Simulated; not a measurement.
Level of theory: DFT PBE, scalar-relativistic, plane waves, PAW. All cells share a 420 eV cutoff and Γ-centred k meshes spaced about 0.3 Å⁻¹ or finer (0.25 for metals, 2π included). No spin polarisation in the final relaxations.

These are static total energies at zero pressure. All come from trial cells, and lower structures may exist.

Question: These unrelaxed guesses for SrZr5O are each relaxed within their symmetry. Order them by the energy at which they end, lowest first.
A.

```xyz
7
Lattice="3.6000 0.0000 0.0000 0.0000 3.6000 0.0000 0.0000 0.0000 11.6000" Properties=species:S:1:pos:R:3 pbc="T T T"
Sr    0.0000    0.0000    0.0000
Zr    1.8000    1.8000    9.3032
Zr    1.8000    1.8000    2.2968
Zr    0.0000    0.0000    4.0484
Zr    1.8000    1.8000    5.8000
Zr    0.0000    0.0000    7.5516
O     1.8000    1.8000    0.0000
```

B.

```xyz
7
Lattice="3.5620 -4.1459 0.0000 3.5620 4.1459 0.0000 0.0000 0.0000 5.0601" Properties=species:S:1:pos:R:3 pbc="T T T"
Sr    3.5620    0.0000    0.0000
Zr    3.5620    2.2047    3.7024
Zr    3.5620   -2.2047    3.7024
Zr    3.5620    2.2047    1.3577
Zr    3.5620   -2.2047    1.3577
Zr    3.5620    0.0000    2.5301
O     0.0000    0.0000    0.0000
```

C.

```xyz
14
Lattice="3.6000 0.0000 0.0000 0.0000 3.6000 0.0000 0.0000 0.0000 22.8500" Properties=species:S:1:pos:R:3 pbc="T T T"
Sr    0.0000    1.8000    1.3002
Sr    1.8000    0.0000   21.5498
Zr    0.0000    1.8000   12.3002
Zr    1.8000    0.0000   10.5498
Zr    1.8000    0.0000    3.5509
Zr    0.0000    1.8000   19.2991
Zr    0.0000    1.8000    5.2989
Zr    1.8000    0.0000   17.5511
Zr    0.0000    1.8000   15.8008
Zr    1.8000    0.0000   14.0505
Zr    1.8000    0.0000    7.0492
Zr    0.0000    1.8000    8.7995
O     1.8000    0.0000    1.3002
O     0.0000    1.8000   21.5498
```

Answer: C (ends in P4/nmm, 0 meV/atom), A (ends in P4/mmm, 51 meV/atom), B (ends in Cmmm, 122 meV/atom).

With atoms moved at random, P4/nmm and P4/mmm came back. Without a clear test, and held by symmetry: Cmmm. Some types were kept out of the candidates beforehand, so the set may lack a known form.

Time and hardware: 6 of the runs behind this (PBE cell relaxation; inputs of 7 to 14 atoms) took 2.3 to 21 min of wall time each (median 2.8 min), on one thread of Intel Xeon at 2.5 GHz (Skylake/Cascade Lake). Launch command: `dft run input.yaml --threads 1 --pin off --max-ram 2560MiB --backend cpu --events-out ev --progress --plain --runs-dir out`. The hosts were shared, and the program was a development build.
